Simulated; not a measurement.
System: CaO (rock salt type), 2 atoms in the cell.

```yaml
crystal:
  lattice:
    - [0.00000, 2.41500, 2.41500]
    - [2.41500, 0.00000, 2.41500]
    - [2.41500, 2.41500, 0.00000]
  atoms:
    - { symbol: Ca, position: [0.00000, 0.00000, 0.00000] }
    - { symbol: O, position: [0.50000, 0.50000, 0.50000] }
```
Lattice in Å, positions in fractions of it.

Code and potentials: all-electron LAPW. Settings: k-mesh 6×6×6 Γ-centred; Fermi–Dirac smearing of 0.02 eV; no spin polarisation.

One run gave:

```json
{"Pressure": "0.05 GPa", "Gap on the mesh": "3.65 eV"}
```

(1) Which level of theory was it?
A. r²SCAN
B. PBE

Results:

(1) B. All runs:

```
 level  pressure (GPa)  gap (eV)
   PBE            0.05      3.65
r²SCAN           -2.44      4.20
```

A gap read on the mesh is an upper bound of this method's gap, since the mesh can miss a band edge. Semilocal functionals give gaps that mostly lie well below measured ones.
